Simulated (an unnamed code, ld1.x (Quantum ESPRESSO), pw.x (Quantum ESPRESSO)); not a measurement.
**From atom to crystal: TM potential for Br (Z = 35)**

Br, norm-conserving Troullier–Martins (Kleinman–Bylander form), made with ld1.x (Quantum ESPRESSO) 7.5 (LDA (PW92), scalar-relativistic). Core [Ar] 3d10, reference 4s2 4p3 (charge +2). Waves: 4s (bound): rc 1.35 bohr; 4p (bound): rc 1.70 bohr; 4d channel at -0.1 Ry: rc 1.55 bohr. Local part: all-electron potential smoothed inside 1.25 bohr (lloc = -2). Core correction: Bessel-smoothed model core inside 1.35 bohr.

Atomic tests: cutoffs needed: 45 Ry and 80 Ry (the cutoffs (Ry, on a coarse ladder) from which the occupation-weighted sum of valence levels, in a spherical-Bessel basis at the reference potential, stays within 10 and 1 mRy of its value at 400 Ry); ghost test: no extra level below or beside the all-electron valence levels (s, p, d, f tested) (spherical-Bessel basis up to 400 Ry, 20 bohr box); largest excitation error: +24 meV (all-electron minus pseudo) for 4s2 4p5.3, out of 7 test configurations.

Crystal test: fcc Br in pw.x 7.5, no spin, 13³ k-points, Fermi–Dirac smearing 0.01 Ry, cutoffs 100/400 Ry. The reference is all-electron LAPW (unnamed code) with the same functional, mesh and smearing; V0 and B0 come from Birch–Murnaghan fits to the pressures at five volumes. Errors are pseudo minus all-electron; Δ is the rms difference of the E(V) curves that follow from these fits, minima aligned, over ±6 % about the mean V0. Mesh and smearing are coarse, so the numbers serve the comparison and aren't converged zero-temperature values; the lattice is a test structure that the element need not adopt.

All-electron: a0 = 4.519 Å (V0 = 23.07 Å³/atom), B0 = 45.8 GPa.

Problem. How far does the potential miss the all-electron equation of state?

Solution. mean pressure error (GPa): -0.68; a0 (Å): 4.496; a0 error (%): -0.50; B0 error (%): +2.8; Δ (meV/atom): 3.5.

| V (Å³/atom) | P all-electron (GPa) | P pseudo (GPa) |
| --- | --- | --- |
| 21.917 | 2.67 | 1.87 |
| 22.494 | 1.23 | 0.49 |
| 23.071 | -0.01 | -0.68 |
| 23.648 | -1.07 | -1.69 |
| 24.225 | -1.98 | -2.55 |

Problem. At the middle volume, how do free energy and pressure move when the wave cutoff is lowered (ecutrho kept at four times it)?

Solution.

```csv
cutoff (Ry),shift of F (meV/atom),shift of P (GPa)
45,+115.5,-2.33
60,+16.4,-0.38
80,+8.0,+0.03
```

Input at the middle volume:

```
&control
  calculation='scf', prefix='x', pseudo_dir='./', outdir='./tmp', tstress=.true., disk_io='none'
/
&system
  ibrav=0, nat=1, ntyp=1, ecutwfc=100, ecutrho=400, nbnd=11,
  occupations='smearing', smearing='fd', degauss=0.01
/
&electrons
  conv_thr=1e-09, mixing_beta=0.4, electron_maxstep=70
/
ATOMIC_SPECIES
Br 1.0 Br.UPF
CELL_PARAMETERS angstrom
  0.00000000 2.25949894 2.25949894
  2.25949894 0.00000000 2.25949894
  2.25949894 2.25949894 0.00000000
ATOMIC_POSITIONS crystal
Br 0.0000 0.0000 0.0000
K_POINTS automatic
13 13 13 0 0 0
```

```bash
pw.x < Br.scf.in > Br.scf.out
```

Lines of the output:

```
Message from routine setup:
     using ibrav=0 with symmetry is DISCOURAGED, use correct ibrav instead
     lattice parameter (alat)  =       6.0385  a.u.
     unit-cell volume          =     155.6908 (a.u.)^3
     number of electrons       =         7.00
     number of Kohn-Sham states=           11
     kinetic-energy cutoff     =     100.0000  Ry
     charge density cutoff     =     400.0000  Ry
     scf convergence threshold =      1.0E-09
     Exchange-correlation= PW
     number of k points=    84  Fermi-Dirac smearing, width (Ry)=  0.0100
     iteration #  1     ecut=   100.00 Ry     beta= 0.40
     total energy              =     -35.58861986 Ry
     estimated scf accuracy    <       0.48935449 Ry
     iteration #  2     ecut=   100.00 Ry     beta= 0.40
     total energy              =     -35.57197770 Ry
     estimated scf accuracy    <       0.07210929 Ry
     iteration #  3     ecut=   100.00 Ry     beta= 0.40
     total energy              =     -35.58508129 Ry
     estimated scf accuracy    <       0.00004198 Ry
     iteration #  4     ecut=   100.00 Ry     beta= 0.40
     total energy              =     -35.58512366 Ry
     estimated scf accuracy    <       0.00000696 Ry
     iteration #  5     ecut=   100.00 Ry     beta= 0.40
     total energy              =     -35.58512369 Ry
     estimated scf accuracy    <       0.00000026 Ry
     iteration #  6     ecut=   100.00 Ry     beta= 0.40
     total energy              =     -35.58512375 Ry
     estimated scf accuracy    <       0.00000001 Ry
     iteration #  7     ecut=   100.00 Ry     beta= 0.40
     the Fermi energy is     5.5575 ev
!    total energy              =     -35.58512375 Ry
     estimated scf accuracy    <          1.1E-10 Ry
     smearing contrib. (-TS)   =      -0.00589633 Ry
     The total energy is F=E-TS. E is the sum of the following terms:
     one-electron contribution =       3.15486623 Ry
     hartree contribution      =       2.06676098 Ry
     xc contribution           =     -14.49324731 Ry
     ewald contribution        =     -26.30760732 Ry
     convergence has been achieved in   7 iterations
          total   stress  (Ry/bohr**3)                   (kbar)     P=       -6.84
     Message from routine punch:
     Nothing written, as per user request (disk_io='none')
```

The run at the middle volume (84 k-points, 7 iterations) took about 27 s on one core of a shared host (Neoverse-V1, 32 threads, 247 GiB, load 20).
